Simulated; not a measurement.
# An Al vacancy and a N vacancy, 3.08 Å apart on the ideal sites in wurtzite AlN, 94 atoms, charge 0

All numbers come from an electronic-structure code (PAW, plane waves, no spin–orbit coupling) at the single k point (¼, ¼, ¼) without its symmetry partners. The atoms were relaxed with PBEsol in a fixed cell; other functionals are single points on those atoms unless said otherwise. The valence top and gap of the host come from its small cell on a dense mesh, with the band extrema sought between the mesh points, lined up by the mean potential, PBEsol gap 4.09 eV, HSE06 gap 5.54 eV, r²SCAN gap 4.82 eV.

Cell: a = 9.341 Å, b = 10.787 Å, c = 9.967 Å, α = 90.00°, β = 90.00°, γ = 90.00°.

Nearest atoms after relaxation, from the placed atom (for vacancies from the middle of the vacant sites): N at 2.17 Å, N at 2.18 Å, N at 2.19 Å, Al at 2.28 Å, Al at 2.28 Å, Al at 2.30 Å, Al at 3.46 Å, Al at 3.46 Å.

Chemical potentials μ are those of reference phases of the elements at zero temperature by the same functional (the usual solids, diamond for C, grey Sn, and the molecules H2, N2, O2, F2, Cl2, Br2 and S8).

| functional | E(defect) − E(host) − Σ nμ + q·E_VBM (eV) | monopole (eV) | alignment (eV) | formation energy at E_F = VBM (eV) | moment (μB) | wall time, shared host |
| --- | --- | --- | --- | --- | --- | --- |
| PBEsol | 11.35 | 0.00 | 0.00 | 11.35 | 0 (no spin) | 43 s on NVIDIA H100 (relaxation) |
| HSE06 | 11.70 | 0.00 | 0.00 | 11.70 | 0 (no spin) | 51 s on NVIDIA H100 |
| r²SCAN | 11.95 | 0.00 | 0.00 | 11.95 | 0 (no spin) | 14 s on NVIDIA H100 |

HSE06 one-electron levels near the gap (the ten most localised at most), from the host's valence top:

```csv
level (eV),spin,filling,atoms sharing it,element of the atom with most weight
-0.29,both,2.00,50.5,spread
-0.25,both,2.00,53.0,spread
0.21,both,2.00,10.1,N
0.65,both,2.00,5.5,N
0.88,both,2.00,5.7,N
3.00,both,0.00,10.0,Al
```

r²SCAN one-electron levels near the gap (the ten most localised at most), from the host's valence top:

| level (eV) | spin | filling | atoms sharing it | element of the atom with most weight |
| --- | --- | --- | --- | --- |
| -0.27 | both | 2.00 | 26.8 | N |
| -0.26 | both | 2.00 | 48.3 | spread |
| -0.22 | both | 2.00 | 52.5 | spread |
| 0.25 | both | 2.00 | 9.6 | N |
| 0.66 | both | 2.00 | 5.3 | N |
| 0.88 | both | 2.00 | 5.6 | N |
| 2.35 | both | 0.00 | 10.6 | Al |

All elements are taken at their own reference at once; growth conditions shift these energies, within the limits that competing phases set.

One k point and a cell of this size can leave errors of several tenths of an eV in such numbers.
